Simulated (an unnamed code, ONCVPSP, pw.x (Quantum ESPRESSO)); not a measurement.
From atom to crystal: ONCV potential for Sn

tin, optimised norm-conserving Vanderbilt (ONCV), made with ONCVPSP 4.0.1 (PBE, scalar-relativistic). Core [Kr] 4d10, reference 5s2 5p1 (charge +1). Waves: 5s: rc 1.80 bohr, ncon 4, nbas 8, qcut 3.3 1/bohr, 2 projectors, debl 1.8 Ha; 5p: rc 2.25 bohr, ncon 4, nbas 9, qcut 3 1/bohr, 2 projectors, debl 1.3 Ha; d scattering state at 0.03 Ha: rc 2.35 bohr, ncon 3, nbas 7, qcut 4.1 1/bohr, 2 projectors, debl 3.3 Ha. Local part: polynomial inside 1.55 bohr (lpopt 5, dvloc0 0 Ha). Core correction: none.

Atomic tests: cutoffs needed: 6.6 Ha and 41 Ha (the cutoffs (Ha) at which the residual kinetic energy of the hardest occupied pseudo-wave falls to 1 and 0.1 mHa per electron) The cutoffs count occupied waves only; projector 2 of the d channel, the hardest unoccupied one, needs 65 Ha at the loose tolerance.; ghost test: no bound ghost flagged; GHOST(+) flagged for s at 2.65 eV, p at 68.4 eV, d at 113.8 eV; largest excitation error: +170 meV (all-electron minus pseudo) for 5s1 5p0, out of 4 test configurations.

Crystal test: bcc Sn in pw.x 7.5, no spin, 12³ k-points, Fermi–Dirac smearing 0.01 Ry, cutoffs 95/380 Ry. The reference is all-electron LAPW (unnamed code) with the same functional, mesh and smearing; V0 and B0 come from Birch–Murnaghan fits to the pressures at five volumes. Errors are pseudo minus all-electron; Δ is the rms difference of the E(V) curves that follow from these fits, minima aligned, over ±6 % about the mean V0. Mesh and smearing are coarse, so the numbers serve the comparison and aren't converged zero-temperature values; the lattice is a test structure that the element need not adopt.

All-electron: a0 = 3.809 Å (V0 = 27.63 Å³/atom), B0 = 46.7 GPa.

How far does the potential miss the all-electron equation of state?

mean pressure error (GPa): -2.17. The pressure does not cross zero within the volumes sampled, so no fit is given. This is a poor potential for the solid. The generator flags a localised state at positive energy (s at 3 eV).

| V (Å³/atom) | P all-electron (GPa) | P pseudo (GPa) |
| --- | --- | --- |
| 26.399 | 2.38 | -0.04 |
| 27.093 | 0.96 | -1.32 |
| 27.788 | -0.26 | -2.42 |
| 28.483 | -1.32 | -3.37 |
| 29.177 | -2.23 | -4.17 |

At the middle volume, how do free energy and pressure move when the wave cutoff is lowered (ecutrho kept at four times it)?

```tsv
cutoff (Ry)	shift of F (meV/atom)	shift of P (GPa)
43	+12.6	+0.02
57	+8.7	+0.06
76	+3.2	+0.08
```

Input at the middle volume:

```
&control
  calculation='scf', prefix='x', pseudo_dir='./', outdir='./tmp', tstress=.true., disk_io='none'
/
&system
  ibrav=0, nat=1, ntyp=1, ecutwfc=95, ecutrho=380, nbnd=9,
  occupations='smearing', smearing='fd', degauss=0.01
/
&electrons
  conv_thr=1e-09, mixing_beta=0.4, electron_maxstep=70
/
ATOMIC_SPECIES
Sn 1.0 Sn.UPF
CELL_PARAMETERS angstrom
  -1.90809107 1.90809107 1.90809107
  1.90809107 -1.90809107 1.90809107
  1.90809107 1.90809107 -1.90809107
ATOMIC_POSITIONS crystal
Sn 0.0000 0.0000 0.0000
K_POINTS automatic
12 12 12 0 0 0
```

```bash
pw.x < Sn.scf.in > Sn.scf.out
```

Lines of the output:

```
Message from routine setup:
     using ibrav=0 with symmetry is DISCOURAGED, use correct ibrav instead
     lattice parameter (alat)  =       6.2454  a.u.
     unit-cell volume          =     187.5227 (a.u.)^3
     number of electrons       =         4.00
     number of Kohn-Sham states=            9
     kinetic-energy cutoff     =      95.0000  Ry
     charge density cutoff     =     380.0000  Ry
     scf convergence threshold =      1.0E-09
     Exchange-correlation= PBE
     number of k points=    72  Fermi-Dirac smearing, width (Ry)=  0.0100
     iteration #  1     ecut=    95.00 Ry     beta= 0.40
     total energy              =      -7.01517468 Ry
     estimated scf accuracy    <       0.03741981 Ry
     iteration #  2     ecut=    95.00 Ry     beta= 0.40
     total energy              =      -7.01222505 Ry
     estimated scf accuracy    <       0.01227675 Ry
     iteration #  3     ecut=    95.00 Ry     beta= 0.40
     total energy              =      -7.01257814 Ry
     estimated scf accuracy    <       0.00001094 Ry
     iteration #  4     ecut=    95.00 Ry     beta= 0.40
     c_bands:  1 eigenvalues not converged
     c_bands:  1 eigenvalues not converged
     c_bands:  1 eigenvalues not converged
     c_bands:  1 eigenvalues not converged
     c_bands:  1 eigenvalues not converged
     c_bands:  1 eigenvalues not converged
     c_bands:  2 eigenvalues not converged
     c_bands:  1 eigenvalues not converged
     [... 8 repeated lines left out ...]
     total energy              =      -7.01259473 Ry
     estimated scf accuracy    <       0.00000328 Ry
     iteration #  5     ecut=    95.00 Ry     beta= 0.40
     total energy              =      -7.01259484 Ry
     estimated scf accuracy    <       0.00000007 Ry
     iteration #  6     ecut=    95.00 Ry     beta= 0.40
     total energy              =      -7.01259485 Ry
     estimated scf accuracy    <          7.5E-09 Ry
     iteration #  7     ecut=    95.00 Ry     beta= 0.40
     total energy              =      -7.01259486 Ry
     estimated scf accuracy    <          5.0E-09 Ry
     iteration #  8     ecut=    95.00 Ry     beta= 0.40
     the Fermi energy is     6.2548 ev
!    total energy              =      -7.01259486 Ry
     estimated scf accuracy    <          3.2E-11 Ry
     smearing contrib. (-TS)   =      -0.00264792 Ry
     The total energy is F=E-TS. E is the sum of the following terms:
     one-electron contribution =       3.04429001 Ry
     hartree contribution      =       0.05693401 Ry
     xc contribution           =      -2.03692570 Ry
     ewald contribution        =      -8.07424525 Ry
     convergence has been achieved in   8 iterations
          total   stress  (Ry/bohr**3)                   (kbar)     P=      -24.22
     Message from routine punch:
     Nothing written, as per user request (disk_io='none')
```

The 8 pw.x runs together took about 2.4 min on one core of a shared server CPU.
